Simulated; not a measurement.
Computed with DFT PBE, scalar-relativistic, plane waves, PAW. All cells share a 420 eV cutoff and Γ-centred k meshes spaced at most about 0.3 Å⁻¹ (about 0.25 or finer for metals, 2π included). No spin polarisation.

These are static total energies at zero pressure.

Compare these two cells of Ti₃Te₃Mo₂, each relaxed at this level.

A. Space group R32 (No. 155), trigonal, a = 7.254 Å, c = 9.961 Å. Ti has 2 Te at 2.68 Å, 2 Mo at 2.83 Å, 2 Te at 3.02 Å, 2 Ti at 3.15 Å, 2 Mo at 3.28 Å, 2 Te at 3.30 Å and 2 Ti at 3.48 Å; around Te lie 2 Ti at 2.68 Å, 2 Mo at 2.82 Å, 2 Ti at 3.02 Å, 2 Mo at 3.06 Å and 2 Ti at 3.30 Å; Mo has 3 Te at 2.82 Å, 3 Ti at 2.83 Å, 3 Te at 3.06 Å and 3 Ti at 3.28 Å.

B. Space group P-62m (No. 189), hexagonal, a = 7.469 Å, c = 3.457 Å. Ti has 2 Te at 2.79 Å, 4 Mo at 2.80 Å and 4 Te at 3.35 Å; around Te lie 2 Mo at 2.78 Å, 2 Ti at 2.79 Å, 4 Ti at 3.35 Å and 4 Te at 3.44–3.46 Å; around Mo lie 3 Te at 2.78 Å, 6 Ti at 2.80 Å and 2 Mo at 3.46 Å.

Question: Which would you expect to be lower, and how large is the difference?

Answer: B is lower, by 85 meV/atom. A has space group R32 (No. 155), 18.9 Å³/atom and no gap on its mesh; B has space group P-62m (No. 189), 20.9 Å³/atom and no gap. Counting Te atoms around Mo and Ti (those within 1.25 times the shortest such distance or 1.15 times the sum of covalent radii, 1.27 where that leaves under three; a plus sign parts nearer from farther groups), A has Ti 2+2+2, Mo 6 and B has Ti 2+4, Mo 3. The lower one is the more open, so pressure narrows the difference. Both come from invented guesses.

Spin–orbit coupling, which can matter for Te, is left out. Cells relaxed within their symmetry can be saddle points.
